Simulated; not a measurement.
## Structures of NaTa₂: which is lowest?

Plane-wave DFT with scalar-relativistic PAW potentials, cutoff 420 eV, Γ-centred meshes chosen by cell and gap, Gaussian smearing with energies taken to zero width. Every cell was relaxed (cell and atoms) in a run of its own, within the symmetry of its start. Functional: PBE.

Relaxed structures (starts from databases or built by putting these elements on another compound's sites):
A. P6_3/mmc, 6 atoms in the computed cell, a = 2.878 Å, c = 17.084 Å; sites (symmetry × multiplicity) Na -6m2 × 2, Ta 3m. × 4; start: built
B. P6/mmm, 3 atoms in the computed cell, a = 4.978 Å, c = 2.773 Å; sites (symmetry × multiplicity) Na 6/mmm × 1, Ta -6m2 × 2; start: built

Rank them by energy. Could pressure change the order?

| structure | group | E − E(lowest) (meV/atom) | V (Å³/atom) | gap on mesh (eV) |
| --- | --- | --- | --- | --- |
| A | P6_3/mmc | 0.0 | 20.42 | 0.00 |
| B | P6/mmm | 445 | 19.84 | 0.00 |

A is lowest, 445 meV/atom under B. The two lowest differ in volume by under 3 %, too little for a first-order estimate of what pressure does to that pair (other pairs aren't weighed here); with rigid cells even 3 % in favour of the higher one would need about 116 GPa. Other structures may lie lower than all of these, and vibrations aren't counted.

Spin-orbit coupling is left out, which matters for the bands of heavy elements.

Of two timed runs behind this (PBE cell relaxation; inputs of 3 to 6 atoms), the shorter took 56 s of wall time and the longer 3.4 min, on one thread of Arm Neoverse V2. Launch command: `dft run input.yaml --threads 1 --pin off --max-ram 2560MiB --backend cpu --events-out ev --progress --plain --runs-dir out`. The hosts were shared with other jobs. The program was a development build.
